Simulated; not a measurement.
The cell below belongs to a search over invented structures; it isn't taken from experiment.

Input and command of a plane-wave DFT calculation:

```yaml
crystal:
  lattice:
    - [3.5187305, 0.0, 0.0]
    - [-1.75936525, 3.04731, 0.0]
    - [0.0, 0.0, 6.08496818]
  atoms:
    - { symbol: Ta, position: [0.0, 0.0, 0.0] }
    - { symbol: Ge, position: [0.33333333, 0.66666667, 0.0] }
    - { symbol: Ge, position: [0.66666667, 0.33333333, 0.0] }
basis:
  ecutwfc: 420
kpoints:
  mp_grid: { grid: [6, 6, 4] }
hamiltonian:
  xc: pbe
scf:
  occupations: { method: gaussian, width: 0.1 }
  lower_state_search: "off"
output:
  forces: true
  stress: true
  eigenvalues: true
relax:
  adjacent_minimum: "off"
  f_tol: 0.04
  max_steps: 70
  cell: { stress_tol: 0.4 }
```

```bash
dft run input.yaml --threads 1 --pin off --max-ram 2560MiB --backend cpu --events-out ev --progress --plain --runs-dir out
```

Processor: Intel(R) Xeon(R) Platinum 8259CL CPU @ 2.50GHz (Skylake/Cascade Lake), 1 thread, on a host shared with other jobs.

**Question.** Estimate time, memory and problem size.

**Answer.** About 66 s, peak memory 0.41 GiB. It solves 25 bands at 21 k points (after reduction by symmetry) with about 1119 plane waves (on the last cell), in 178 SCF iterations over 25 ionic steps.
